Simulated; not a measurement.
Computed with an electronic-structure code, DFT PBE, scalar-relativistic, plane waves, PAW. Settings: cutoff 420 eV, Γ-centred meshes spaced at most about 0.3 Å⁻¹, and about 0.25 Å⁻¹ or finer for metals (2π included), Gaussian smearing. No spin polarisation.

All energies are static (0 K, no zero-point motion).

Two relaxed structures of Ga2Ge3O:

A.

```
CELL_PARAMETERS angstrom
3.75640 0.00000 0.00000
0.00000 3.75640 0.00000
0.00000 0.00000 7.86892
ATOMIC_POSITIONS crystal
Ga 0.00000 0.00000 0.08660
Ga 0.50000 0.50000 0.33907
Ge 0.00000 0.00000 0.75174
Ge 0.00000 0.00000 0.42129
Ge 0.50000 0.50000 0.82765
O 0.50000 0.50000 0.07365
```

B.

```
CELL_PARAMETERS angstrom
5.00469 0.00000 0.00000
0.00000 5.00469 0.00000
0.00000 0.00000 4.96361
ATOMIC_POSITIONS crystal
Ga 0.50000 0.00000 0.00000
Ga 0.00000 0.50000 0.00000
Ge 0.50000 0.00000 0.50000
Ge 0.00000 0.50000 0.50000
Ge 0.00000 0.00000 0.50000
O 0.00000 0.00000 0.00000
```

Question: Which would you expect to be lower, and how large is the difference?

Answer: A is lower, by 0.30 eV/atom. A has space group P4mm (No. 99), 18.5 Å³/atom and no gap on its mesh; B has space group P4/mmm (No. 123), 20.7 Å³/atom and no gap. The shortest distance is 1.94 Å (Ge–O) in A and 2.48 Å (Ga–Ge and Ge–O) in B. A and B both hold Ge–Ge nets. The denser one is the lower, and pressure would at first widen the difference. In A, Ga on its first site is surrounded by 2 Ge at 2.63–2.64 Å and 4 O at 2.66 Å; around Ge on its first site lie 5 Ge at 2.60–2.72 Å and 1 Ga at 2.64 Å; around O lie 1 Ge at 1.94 Å, 1 Ga at 2.09 Å and 4 Ga at 2.66 Å; 3 more sites not described. In B, around Ga lie 2 Ge at 2.48 Å and 2 O at 2.50 Å; around Ge on a site of symmetry mmm lie 2 Ga at 2.48 Å and 2 Ge at 2.50 Å; around O lie 2 Ge at 2.48 Å and 4 Ga at 2.50 Å; 1 more site not described. Both come from invented guesses.

Cells relaxed within their symmetry can be saddle points.
